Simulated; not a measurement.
# In3GaN4: the band gap up the ladder of functionals

An exercise on one series of results from a longer session: the logs are not shown, and one member is left open.

Code: an electronic-structure code. PAW datasets, plane waves. The cell comes from a prototype generator: it can be a known phase or a hypothetical one. Spin polarisation is off.

### The cell

The cell was relaxed beforehand with r2SCAN.

Space group R3m (No. 160), trigonal; conventional cell a = 3.446 Å, c = 33.940 Å, 14.54 Å³ an atom. Around Ga lie 4 N at 1.92–2.07 Å; around In lie 4 N at 2.14–2.18 Å; around In lie 4 N at 2.14–2.15 Å; around In lie 4 N at 2.13–2.15 Å; around N lie 3 Ga at 2.07 Å and 1 In at 2.18 Å.

The structure in full:

```
CELL_PARAMETERS angstrom
1.72305 0.99480 11.31319
-1.72305 0.99480 11.31319
0.00000 -1.98961 11.31319
ATOMIC_POSITIONS crystal
Ga 0.00090 0.00090 0.00090
In 0.25324 0.25324 0.25324
In 0.50006 0.50006 0.50006
In 0.74696 0.74696 0.74696
N 0.31743 0.31743 0.31743
N 0.56347 0.56347 0.56347
N 0.81035 0.81035 0.81035
N 0.05760 0.05760 0.05760
```

The first run:

The input, input.yaml:

```yaml
crystal:
  lattice:
    - [1.7230522864, 0.9948047014, 11.3131871179]
    - [-1.7230522864, 0.9948047014, 11.3131871179]
    - [0.0, -1.9896094027, 11.3131871179]
  atoms:
    - { symbol: Ga, position: [1.0008956997, 0.0008956997, 0.0008956997] }
    - { symbol: In, position: [0.2532398763, 0.2532398763, 0.2532398763] }
    - { symbol: In, position: [0.5000584204, 0.5000584204, 0.5000584204] }
    - { symbol: In, position: [0.7469592232, 0.7469592232, 0.7469592232] }
    - { symbol: "N", position: [0.317427661, 0.317427661, 0.317427661] }
    - { symbol: "N", position: [0.563473103, 0.563473103, 0.563473103] }
    - { symbol: "N", position: [0.8103486049, 0.8103486049, 0.8103486049] }
    - { symbol: "N", position: [0.0575974116, 0.0575974116, 0.0575974116] }
kpoints:
  mp_grid: { grid: [8, 8, 8] }
  band_path:
    path:
      - [[0.0, 0.0, 0.0], [-0.5, -0.5, -0.5], [-0.5, -0.1718214979842, -0.8281785020158]]
      - [[-0.1718214979842, 0.1718214979842, -0.5], [3.906216916928e-17, 7.440166562999e-17, -0.5], [0.0, 0.0, 0.0], [-6.868148028363e-17, 0.3359107489921, -0.3359107489921]]
      - [[-0.3359107489921, 7.812433833856e-17, -0.6640892510079], [-0.5, 7.812433833856e-17, -0.5], [0.0, 0.0, 0.0]]
    npoints: 10
hamiltonian:
  xc: pbe
scf:
  occupations: { method: fermi_dirac, width: 0.02 }
  n_extra_bands: 6
output:
  forces: true
  stress: true
  eigenvalues: true
```

Launch:

```console
$ dft run input.yaml --threads 4 --pin off --max-ram 6451MiB --backend cpu --events-out ev --progress --plain --runs-dir out
```

Among the steps run: PBE band path; Single point with r2SCAN; HSE06; Single point with PBE+SOC.

One table of the session follows, with a row left open; its other results are not shown here.

```
  level  gap (eV)
    PBE      0.00
 r2SCAN         ?
  HSE06      0.79
PBE+SOC      0.00
```

**Question.** Estimate the row for r2SCAN.

As computed: gap (eV): 0.13. In the column «gap (eV)» it lies between PBE+SOC (0.00) and HSE06 (0.79).

Meshes: PBE 8×8×8, r2SCAN 8×8×8, HSE06 6×6×6, PBE+SOC 8×8×8

What this shows: PBE finds no gap, while r2SCAN, HSE06 open one of up to 0.79 eV: the level of theory decides whether this is called a metal.

To keep in mind: Warnings in the runs' records: stress scf threshold loose, stress exchange threshold loose.

Timing: 4 timed runs behind this (inputs of 8 atoms) took 14 s to 8 min of wall time each, on 4 threads of Arm Neoverse V2. For example: PBE band structure, 14 s; r2SCAN single point, 32 s; HSE06 single point, 8 min. Each time covers all that its run computed. The hosts were shared, so the times are rough. The program was a development build.
